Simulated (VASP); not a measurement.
# Input and output of a VASP PBE single-point calculation on AlAs (zincblende)

INCAR

```
LWAVE = .FALSE.
ISIF = 2
SIGMA = 0.02
NSW = 0
EDIFF = 1E-7
GGA = PE
LCHARG = .FALSE.
LASPH = .TRUE.
ISMEAR = -1
PREC = Accurate
LREAL = .FALSE.
IBRION = -1
NELM = 120
NBANDS = 11
ENCUT = 520
```

KPOINTS

```
KPOINTS created by Atomic Simulation Environment
0
Gamma
8 8 8
0 0 0
```

KPOINTS_OPT

```
special points
7
Reciprocal
0.0000000000 0.0000000000 0.0000000000 1
-0.5000000000 -0.5000000000 0.0000000000 1
-0.3750000000 -0.3750000000 0.2500000000 1
-0.3750000000 0.0000000000 0.3750000000 1
0.0000000000 0.0000000000 0.5000000000 1
-0.5000000000 -0.2500000000 0.2500000000 1
0.0000000000 0.5000000000 0.5000000000 1
```

POSCAR

```
Al As
 1.0000000000000000
     0.0000000000000000    2.8389246377751847    2.8389246377751847
     2.8389246377751847    0.0000000000000000    2.8389246377751847
     2.8389246377751847    2.8389246377751847    0.0000000000000000
 Al  As
   1   1
Cartesian
  0.0000000000000000 -0.0000000000000000 -0.0000000000000000
  1.4194623188875921  1.4194623188875921  1.4194623188875921
```

VASP ran with the recommended PBE PAW datasets (8 valence electrons in the cell).

Command

```
mpirun -np 1 vasp_std
```

OSZICAR

```
N       E                     dE             d eps       ncg     rms          rms(c)
DAV:   1     0.143865501148E+02    0.14387E+02   -0.30013E+03   638   0.546E+02
DAV:   2    -0.860284438175E+01   -0.22989E+02   -0.21704E+02   829   0.879E+01
DAV:   3    -0.959242051045E+01   -0.98958E+00   -0.98796E+00   797   0.182E+01
DAV:   4    -0.960020008643E+01   -0.77796E-02   -0.77790E-02   733   0.198E+00
DAV:   5    -0.960035543259E+01   -0.15535E-03   -0.15535E-03   807   0.266E-01    0.320E+00
DAV:   6    -0.941145547158E+01    0.18890E+00   -0.33593E-01   701   0.209E+00    0.185E+00
DAV:   7    -0.937877063780E+01    0.32685E-01   -0.16634E-01   719   0.160E+00    0.678E-01
DAV:   8    -0.937935809213E+01   -0.58745E-03   -0.11126E-02   704   0.493E-01    0.108E-01
DAV:   9    -0.937947162836E+01   -0.11354E-03   -0.40425E-04   755   0.115E-01    0.608E-02
DAV:  10    -0.937960500537E+01   -0.13338E-03   -0.17825E-04   711   0.713E-02    0.697E-03
DAV:  11    -0.937960879849E+01   -0.37931E-05   -0.20253E-05   757   0.193E-02    0.571E-03
DAV:  12    -0.937960872246E+01    0.76030E-07   -0.20770E-06   736   0.694E-03    0.171E-03
DAV:  13    -0.937960891261E+01   -0.19015E-06   -0.17430E-07   743   0.222E-03    0.148E-03
DAV:  14    -0.937960890224E+01    0.10368E-07   -0.32558E-08   419   0.782E-04
   1 F= -.93796089E+01 E0= -.93796089E+01  d E =-.907394E-11
       N       E                     dE             ncg
DAV:   1     0.336374917293E+03   -0.16855E+04      154
DAV:   2     0.185800301281E+03   -0.15057E+03      205
DAV:   3     0.180288545205E+03   -0.55118E+01      225
DAV:   4     0.180258914010E+03   -0.29631E-01      181
DAV:   5     0.180258374296E+03   -0.53971E-03      195
DAV:   6     0.180258358627E+03   -0.15670E-04      202
DAV:   7     0.180258358096E+03   -0.53051E-06      195
DAV:   8     0.180258358079E+03   -0.17528E-07      180
```

From OUTCAR

```
k-points           NKPTS =     29   k-points in BZ     NKDIM =     29   number of bands    NBANDS=     11

   NELECT =       8.0000    total number of electrons

   dimension x,y,z NGX =    30 NGY =   30 NGZ =   30
   dimension x,y,z NGXF=    60 NGYF=   60 NGZF=   60

  energy-cutoff  :      520.00
  volume of cell :       45.76
      direct lattice vectors                 reciprocal lattice vectors
     0.000000000  2.838924638  2.838924638    -0.176123027  0.176123027  0.176123027
     2.838924638  0.000000000  2.838924638     0.176123027 -0.176123027  0.176123027
     2.838924638  2.838924638  0.000000000     0.176123027  0.176123027 -0.176123027

 k-points in reciprocal lattice and weights: KPOINTS created by Atomic Simulation Env
   0.00000000  0.00000000  0.00000000       0.002
   0.12500000  0.00000000  0.00000000       0.016
   0.25000000  0.00000000  0.00000000       0.016
   0.37500000  0.00000000  0.00000000       0.016
   0.50000000  0.00000000  0.00000000       0.008
   0.12500000  0.12500000  0.00000000       0.012
   0.25000000  0.12500000  0.00000000       0.047
   0.37500000  0.12500000  0.00000000       0.047
   ...

 E-fermi :   4.2155

 k-point     1 :       0.0000    0.0000    0.0000
  band No.  band energies     occupation
      1      -8.0014      2.00000
      2       3.8131      2.00000
      3       3.8131      2.00000
      4       3.8131      2.00000
      5       5.8026      0.00000
      6       8.0848      0.00000
      7       8.0848      0.00000
      8       8.0848      0.00000
      9      12.6354      0.00000
     10      12.8068      0.00000
     11      12.8068      0.00000

 k-point     2 :       0.1250    0.0000    0.0000
  band No.  band energies     occupation
      1      -7.8502      2.00000
      2       2.3881      2.00000
      3       3.6533      2.00000
      4       3.6533      2.00000
      5       6.5585      0.00000
      6       8.3647      0.00000
      7       8.3647      0.00000
      8       8.4807      0.00000
      9      12.2095      0.00000
     10      12.2095      0.00000
     11      13.3557      0.00000

 k-point     3 :       0.2500    0.0000    0.0000
  band No.  band energies     occupation
      1      -7.4310      2.00000
      2       0.4437      2.00000
      3       3.3378      2.00000
      4       3.3378      2.00000
      5       6.3929      0.00000
      6       8.7074      0.00000
      7       8.7074      0.00000
      8      10.2148      0.00000
      9      12.1049      0.00000
     10      12.1049      0.00000
     11      13.1839      0.00000

 k-point     4 :       0.3750    0.0000    0.0000
  band No.  band energies     occupation
      1      -6.8896      2.00000
      2      -1.0905      2.00000
      3       3.0857      2.00000
      4       3.0857      2.00000
      5       6.0518      0.00000
      6       8.6000      0.00000
      7       8.6000      0.00000
      8      11.4985      0.00000
      9      13.3896      0.00000
     10      13.3896      0.00000
     11      13.4967      0.00000

 k-point     5 :       0.5000    0.0000    0.0000
  band No.  band energies     occupation
      1      -6.6012      2.00000
      2      -1.7190      2.00000
      3       2.9940      2.00000
      4       2.9940      2.00000
      5       5.9228      0.00000
      6       8.4864      0.00000
      7       8.4864      0.00000
      8      11.5467      0.00000
      9      14.9339      0.00000
     10      15.3325      0.00000
     11      15.3325      0.00000

 k-point     6 :       0.1250    0.1250    0.0000
  band No.  band energies     occupation
      1      -7.7994      2.00000
      2       2.4299      2.00000
      3       3.3193      2.00000
      4       3.3193      2.00000
      5       7.2199      0.00000
      6       7.4482      0.00000
      7       8.8863      0.00000
      8       8.8864      0.00000
      9      11.1854      0.00000
     10      13.0793      0.00000
     11      13.7261      0.00000

 k-point     7 :       0.2500    0.1250    0.0000
  band No.  band energies     occupation
      1      -7.4672      2.00000
      2       0.9432      2.00000
      3       2.9373      2.00000
      4       2.9730      2.00000
      5       7.1391      0.00000
      6       7.9171      0.00000
      7       9.4417      0.00000
      8       9.4948      0.00000
      9      11.3321      0.00000
     10      13.1247      0.00000
     11      14.4398      0.00000

 k-point     8 :       0.3750    0.1250    0.0000
  band No.  band energies     occupation
      1      -6.9526      2.00000
      2      -0.6142      2.00000
      3       2.5017      2.00000
      4       2.7166      2.00000
      5       6.8494      0.00000
      6       8.3434      0.00000
      7       9.4581      0.00000
      8      10.0098      0.00000
      9      12.9244      0.00000
     10      14.1219      0.00000
     11      14.2430      0.00000

 k-point     9 :       0.5000    0.1250    0.0000
  band No.  band energies     occupation
      1      -6.5410      2.00000
      2      -1.5372      2.00000
      3       2.1261      2.00000
      4       2.7269      2.00000
      5       6.7092      0.00000
      6       8.2748      0.00000
      7       9.1234      0.00000
      8      11.6004      0.00000
      9      13.2511      0.00000
     10      15.1972      0.00000
     11      15.3920      0.00000

 k-point    10 :      -0.3750    0.1250    0.0000
  band No.  band energies     occupation
      1      -6.6413      2.00000
      2      -1.3278      2.00000
      3       1.9877      2.00000
      4       2.9571      2.00000
      5       6.8095      0.00000
      6       8.4218      0.00000
      7       8.9349      0.00000
      8      11.7251      0.00000
      9      12.9302      0.00000
     10      13.6748      0.00000
     11      15.2298      0.00000

 k-point    11 :      -0.2500    0.1250    0.0000
  band No.  band energies     occupation
      1      -7.1362      2.00000
      2      -0.1352      2.00000
      3       2.1616      2.00000
      4       3.3264      2.00000
      5       7.1035      0.00000
      6       8.7040      0.00000
      7       8.8379      0.00000
      8      10.2319      0.00000
      9      11.4168      0.00000
     10      13.5908      0.00000
     11      14.6961      0.00000

 k-point    12 :      -0.1250    0.1250    0.0000
  band No.  band energies     occupation
      1      -7.6082      2.00000
      2       1.3715      2.00000
      3       2.7673      2.00000
      4       3.6491      2.00000
      5       7.2111      0.00000
      6       8.2459      0.00000
      7       8.4773      0.00000
      8       9.5188      0.00000
      9      11.2918      0.00000
     10      12.5141      0.00000
     11      14.3957      0.00000

 k-point    13 :       0.2500    0.2500    0.0000
  band No.  band energies     occupation
      1      -7.2340      2.00000
      2       0.6079      2.00000
      3       2.4832      2.00000
      4       2.4832      2.00000
      5       6.3934      0.00000
      6       7.5675      0.00000
      7      10.6097      0.00000
      8      10.6097      0.00000
      9      11.2072      0.00000
     10      13.8956      0.00000
     11      15.9975      0.00000

 k-point    14 :       0.3750    0.2500    0.0000
  band No.  band energies     occupation
      1      -6.7998      2.00000
      2      -0.4009      2.00000
      3       1.8697      2.00000
      4       2.2142      2.00000
      5       6.3301      0.00000
      6       7.5674      0.00000
      7      10.4213      0.00000
      8      11.0562      0.00000
      9      13.3788      0.00000
     10      14.8002      0.00000
     11      16.1576      0.00000

 k-point    15 :       0.5000    0.2500    0.0000
  band No.  band energies     occupation
      1      -6.3733      2.00000
      2      -1.2061      2.00000
      3       1.1088      2.00000
      4       2.2125      2.00000
      5       6.3732      0.00000
      6       8.9577      0.00000
      7      10.1549      0.00000
      8      10.7226      0.00000
      9      14.0911      0.00000
     10      15.2159      0.00000
     11      16.6650      0.00000

 k-point    16 :      -0.3750    0.2500    0.0000
  band No.  band energies     occupation
      1      -6.3121      2.00000
      2      -1.2826      2.00000
      3       0.6969      2.00000
      4       2.4757      2.00000
      5       6.6607      0.00000
      6       9.6649      0.00000
      7      10.2937      0.00000
      8      11.2969      0.00000
      9      12.3563      0.00000
     10      12.8715      0.00000
     11      16.4124      0.00000

 ...

  Total        0.5914886      0.5914886      0.5914886      0.0000000      0.0000000      0.0000000
  in kB       20.7092965     20.7092965     20.7092965      0.0000000      0.0000000      0.0000000
  external PRESSURE =      20.7092965 kB  Pullay stress =       0.0000000 kB

 POSITION                                       TOTAL-FORCE (eV/Angst)
 -----------------------------------------------------------------------------------
      0.00000      0.00000      0.00000        -0.000000     -0.000000     -0.000000
      1.41946      1.41946      1.41946         0.000000      0.000000      0.000000
 -----------------------------------------------------------------------------------
    total drift:                               -0.000000     -0.000000     -0.000000

  FREE ENERGIE OF THE ION-ELECTRON SYSTEM (eV)
  ---------------------------------------------------
  free  energy   TOTEN  =        -9.3796089022 eV

  energy  without entropy=       -9.3796089022  energy(sigma->0) =       -9.37960890
```

```yaml
gap_between_bands_v_and_c: 1.45 eV
least_direct_gap: 1.99 eV
pressure: 2.1 GPa
```

Band v is the last that the valence electrons fill when counted band by band, and c is the next.

The run took about 14 s on one core of a shared host (Intel Xeon Platinum 8488C) and held 0.18 GiB at most.
